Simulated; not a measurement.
**BeH2 (I-42d) at 4 levels of theory**

One geometry, relaxed with PBE; plane waves with PAW potentials, scalar-relativistic. No spin polarisation. Gaps are the least over mesh and band path; pressure is positive in compression, and isn't given for hybrids.

```
Be H
1.0
    -2.02010    2.02010    3.03590
     2.02010   -2.02010    3.03590
     2.02010    2.02010   -3.03590
Be H
2 4
Direct
  0.75000 0.25000 0.50000
  0.00000 0.00000 0.00000
  0.04101 0.12500 0.41601
  0.37500 0.95899 0.08399
  0.87500 0.29101 0.91601
  0.70899 0.62500 0.58399
```

```
 level  cutoff (eV)  k mesh  gap (eV)  pressure (GPa)
   PBE          420   8×8×8      4.74             0.0
r2SCAN          500   8×8×8      5.17            -0.8
 HSE06          420   6×6×6      5.90               -
   LDA          420   8×8×8      4.38            -2.3
```

The cell was found from a structure generator's guess, not taken from experiment.

Run times: 5 of the runs behind this (inputs of 6 atoms) needed 5 s to 2.1 min of wall time each (median 27 s), on 4 threads of Intel Xeon Platinum 8259CL (Skylake/Cascade Lake). The hosts were shared, so the times are rough. The program was a development build.
